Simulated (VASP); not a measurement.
Mg₂Sn (strained antifluorite): one PBE single-point calculation in two programs

```
CELL_PARAMETERS angstrom
0.00000 3.37994 3.51513
3.37994 0.00000 3.51513
3.37994 3.37994 0.00000
ATOMIC_POSITIONS crystal
Sn 0.00000 0.00000 0.00000
Mg 0.25000 0.25000 0.25000
Mg 0.75000 0.75000 0.75000
```

Each program uses its own PAW datasets. VASP's cell holds 18 valence electrons and the unnamed code's 34. The unnamed code's stress includes a Pulay correction; VASP's doesn't.

Cutoffs: 520 eV in VASP, 420 eV in the unnamed code. k meshes: 6×6×6 and 6×6×6.

|  | VASP | unnamed code |
| --- | --- | --- |
| gap between bands v and c | -0.41 eV (bands overlap: a metal) | -0.40 eV (bands overlap: a metal) |
| least direct gap | 1.12 eV | 1.13 eV |
| pressure | -0.7 GPa | -0.6 GPa |

Band v is the last that the valence electrons fill when counted band by band, and c is the next. Levels in eV from the top of v, the unnamed code:

```tsv
point	v−1	v	c	c+1
Γ	0.00	0.00	1.13	1.96
X	-2.20	-2.12	-0.40	0.08
K	-3.45	-1.65	0.48	2.73
L	-1.00	-0.74	0.42	2.07
W	-3.65	-2.65	2.65	2.75
```

VASP:

```
point    v−1      v      c   c+1
    Γ   0.00   0.00   1.12  1.95
    X  -2.21  -2.12  -0.41  0.08
    K  -3.46  -1.65   0.48  2.72
    L  -1.00  -0.74   0.41  2.07
    W  -3.66  -2.65   2.65  2.75
```

Time and hardware: the PBE single point behind this (3 atoms in its input) took 38 s (wall time) on one MPI rank of Intel Xeon Platinum 8488C. The command was `mpirun -np 1 vasp_std`. The host was shared with other jobs.
